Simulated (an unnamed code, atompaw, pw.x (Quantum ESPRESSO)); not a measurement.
# platinum: does the PAW (atompaw) potential hold in the solid?

Pt (Z = 78), PAW, made with atompaw 4.2.0.5 (PBE, scalar-relativistic). Core [Xe] 4f14, reference 5d9.5 6s0.5 6p0. Waves: 6s (bound): rc 3.00 bohr; 6s channel at 1.55 Ry: rc 3.00 bohr; 6p (bound, empty): rc 3.00 bohr; 6p channel at 4.65 Ry: rc 3.00 bohr; 5d (bound): rc 2.40 bohr; 5d channel at 1.55 Ry: rc 3.00 bohr. Local part: ultrasoft scheme with l = 3 at 1 Ry, radius 2.50 bohr. Core correction: smooth core density matched at 2.65 bohr. Augmentation charge: gaussian compensation charge, radius 2.35 bohr; PAW radius 3.00 bohr; waves and projectors: custom rrkj gramschmidtortho.

Atomic tests: cutoffs needed: 18 Ry and 30 Ry (the cutoffs (Ry, on a coarse ladder) from which the occupation-weighted sum of valence levels, in a spherical-Bessel basis at the reference potential, stays within 10 and 1 mRy of its value at 400 Ry); ghost test: no extra level below or beside the all-electron valence levels (s, p, d, f tested) (spherical-Bessel basis up to 400 Ry, 20 bohr box); lowest eigenvalue of the overlap operator: 0.19 (p channel).

Crystal test: bcc Pt in pw.x 7.5, no spin, 15³ k-points, Fermi–Dirac smearing 0.01 Ry, cutoffs 40/400 Ry. The reference is all-electron LAPW (unnamed code) with the same functional, mesh and smearing; V0 and B0 come from Birch–Murnaghan fits to the pressures at five volumes. Errors are pseudo minus all-electron; Δ is the rms difference of the E(V) curves that follow from these fits, minima aligned, over ±6 % about the mean V0. Mesh and smearing are coarse, so the numbers serve the comparison and aren't converged zero-temperature values; the lattice is a test structure that the element need not adopt.

All-electron: a0 = 3.165 Å (V0 = 15.85 Å³/atom), B0 = 235.3 GPa.

How far does the potential miss the all-electron equation of state?

mean pressure error (GPa): -3.48; a0 (Å): 3.149; a0 error (%): -0.50; B0 error (%): +2.8; Δ (meV/atom): 12.3. The largest radius (3.00 bohr) exceeds half the bond length (2.59 bohr), so the spheres overlap, which is one possible source of error among others.

```
V (Å³/atom)  P all-electron (GPa)  P pseudo (GPa)
     15.066                 13.63            9.49
     15.463                  6.17            2.37
     15.859                 -0.19           -3.64
     16.255                 -5.60           -8.74
     16.652                -10.19          -13.03
```

At the middle volume, how do free energy and pressure move when the wave cutoff is lowered (ecutrho held at 400 Ry)?

```csv
cutoff (Ry),shift of F (meV/atom),shift of P (GPa)
18,+93.8,-7.29
24,+25.3,-0.53
32,+1.6,+0.04
```

The run at the middle volume (120 k-points, 9 iterations) took about 9.4 s on one core of a shared host (Intel(R) Xeon(R) 6975P-C, 192 threads, 378 GiB, load 39).
